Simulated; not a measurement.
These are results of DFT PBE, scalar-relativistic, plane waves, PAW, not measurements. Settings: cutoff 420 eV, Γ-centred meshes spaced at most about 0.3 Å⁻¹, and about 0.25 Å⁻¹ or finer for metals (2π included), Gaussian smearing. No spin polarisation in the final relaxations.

All energies are static (0 K, no zero-point motion). Both are relaxed sheets, periodic along a and b.

Two forms of InAs were relaxed alike.

A. Layer group pma2 (No. 24), a = 3.552 Å, b = 5.177 Å, γ = 90.0°, thickness 2.77 Å between the outermost nuclei. In at height 2.77 Å has 1 As at 2.81 Å and 4 In at 3.13–3.15 Å; As at height 0.00 Å has 2 As at 2.43 Å.

B. Layer group p-3m1 (No. 72), a = 4.383 Å, b = 4.383 Å, γ = 120.0°, thickness 3.90 Å between the outermost nuclei. In at height 0.88 Å has 4 As at 2.68–3.02 Å; As at height 3.90 Å has 4 In at 2.68–3.02 Å.

Question: Which form is favoured at zero pressure, and by what margin per atom?

Answer: B is lower, by 214 meV/atom. A has layer group pma2 (No. 24), 4.6 Å²/atom and no gap on its mesh; B has layer group p-3m1 (No. 72), 4.2 Å²/atom and no gap. Counting As atoms around In (those within 1.25 times the shortest such distance or 1.15 times the sum of covalent radii; a plus sign parts nearer from farther groups), A has In 1 and B has In 3+1. A holds As–As chains (shortest 2.43 Å); in B the shortest As–As distance is 4.38 Å. Both come from invented guesses.

The zero gap of p-3m1 may come from the functional, which often closes small gaps, or the cell may be a true semimetal. Cells relaxed within their symmetry can be saddle points.

Time and hardware: of two of the runs behind this (PBE cell relaxation; inputs of 4 atoms), the shorter took 3.3 min of wall time and the longer 25 min, on one thread of Arm Neoverse V1 or Intel Xeon at 2.5 GHz (Skylake/Cascade Lake). Launch command of the longer: `dft run input.yaml --threads 1 --pin off --max-ram 2560MiB --backend cpu --events-out ev --progress --plain --runs-dir out`. The hosts were shared, so the times are rough. The program was a development build.
